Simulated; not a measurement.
This guess for MgZn5Te6 is about to be relaxed.

```cif
data_structure
_symmetry_space_group_name_H-M 'P4/mmm'
_symmetry_Int_Tables_number 123
_cell_length_a 4.1246
_cell_length_b 4.1246
_cell_length_c 17.4990
_cell_angle_alpha 90.000
_cell_angle_beta 90.000
_cell_angle_gamma 90.000
_cell_volume 297.69
loop_
_atom_site_label
_atom_site_type_symbol
_atom_site_symmetry_multiplicity
_atom_site_Wyckoff_symbol
_atom_site_fract_x
_atom_site_fract_y
_atom_site_fract_z
_atom_site_occupancy
Mg1 Mg 1 a 0.00000 0.00000 0.00000 1
Zn1 Zn 2 g 0.00000 0.00000 0.66667 1
Zn2 Zn 2 h 0.50000 0.50000 0.83333 1
Zn3 Zn 1 d 0.50000 0.50000 0.50000 1
Te1 Te 2 g 0.00000 0.00000 0.83333 1
Te2 Te 1 c 0.50000 0.50000 0.00000 1
Te3 Te 2 h 0.50000 0.50000 0.33333 1
Te4 Te 1 b 0.00000 0.00000 0.50000 1
```

Level of theory: DFT PBE, scalar-relativistic, plane waves, PAW. Cutoff 420 eV, Gaussian smearing, Γ-centred meshes. Cell and atoms relax on a converged mesh. In metals the finer mesh still leaves noise of several meV/atom or more. The steps can't lower the symmetry of their start. No spin polarisation.

A guess keeps its type if space group and coordination stay and the shape of the cell changes little (axis ratios within about 15 %, angles within 6°); the volume may change.

**Question.** Will the relaxed cell still be of the starting type?

**Answer.** It keeps its type. The symmetry stays P4/mmm (No. 123). The volume per atom shrinks by 1.1 %, from 24.8 to 24.5 Å³. The shortest distance goes from 2.92 Å (Mg–Te and Zn–Te) to 2.87 Å (Zn–Te). The ratio c/a of the conventional cell changes by a factor of 1.01. Counting neighbours within 15 % of an atom's shortest distance, the start has Mg 6, Te 6, Zn 6 and the end Mg 6, Te 6, Zn 6.

The last run used a 10×10×2 mesh (in the run's order of axes) for its 12-atom cell and Gaussian smearing of 0.10 eV. Spin–orbit coupling, which can matter for Te, is left out. A structure relaxed within its symmetry needn't be a true minimum.

Wall times with 12 atoms in the input, where recorded: PBE single point, 6.5 s; PBE cell relaxation, 4.2 min. They ran on one thread of Intel Xeon 6975P-C (Granite Rapids). Launch command: `dft run input.yaml --threads 1 --pin off --max-ram 2560MiB --backend cpu --events-out ev --progress --plain --runs-dir out`. The times give a sense of scale, and aren't a controlled comparison. The hosts were shared with other jobs. The program was a development build.
